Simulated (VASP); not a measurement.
**VASP inputs for BaF2 (strained fluorite)**

INCAR

```
LWAVE = .FALSE.
LASPH = .TRUE.
IBRION = -1
ISIF = 2
NELM = 120
EDIFF = 1E-7
ENCUT = 520
ISMEAR = -1
NBANDS = 19
LCHARG = .FALSE.
SIGMA = 0.02
LREAL = .FALSE.
GGA = PE
NSW = 0
PREC = Accurate
```

KPOINTS

```
KPOINTS created by Atomic Simulation Environment
0
Gamma
8 8 8
0 0 0
```

KPOINTS_OPT

```
special points
7
Reciprocal
0.0000000000 0.0000000000 0.0000000000 1
0.5000000000 0.0000000000 0.5000000000 1
0.6250000000 0.2500000000 0.6250000000 1
0.3750000000 0.3750000000 0.7500000000 1
0.5000000000 0.5000000000 0.5000000000 1
0.5000000000 0.2500000000 0.7500000000 1
0.0000000000 0.2187500000 -0.2187500000 1
```

POSCAR

```
Ba F
 1.0000000000000000
     0.0000000000000000    3.0971637720000000    3.0971637720000000
     3.0042488588000000    0.0000000000000000    3.0971637720000000
     3.0042488588000000    3.0971637720000000    0.0000000000000000
 Ba  F
   1   2
Cartesian
  0.0000000000000000  0.0000000000000000  0.0000000000000000
  1.5021244293999998  1.5485818860000000  1.5485818860000000
  4.5063732881999998  4.6457456580000009  4.6457456580000001
```

VASP ran with the recommended PBE PAW datasets (24 valence electrons in the cell).

Problem. What does this run give?

Solution. gap between bands v and c 6.86 eV; least direct gap 6.92 eV; pressure 4.7 GPa.

Band v is the last that the valence electrons fill when counted band by band, and c is the next. Levels in eV from the top of v:

| point | v−1 | v | c | c+1 |
| --- | --- | --- | --- | --- |
| Γ | -0.16 | -0.07 | 6.86 | 9.11 |
| X | -0.33 | -0.24 | 7.24 | 9.03 |
| K | -0.30 | -0.21 | 7.56 | 9.43 |
| L | -0.22 | -0.19 | 9.21 | 9.24 |
| W | -0.38 | -0.30 | 7.65 | 9.80 |

Cost: the PBE single point behind this (3 atoms in its input) took 51 s on one MPI rank of Intel Xeon Platinum 8488C. Command: `mpirun -np 1 vasp_std`. The host was shared, so the time is rough.
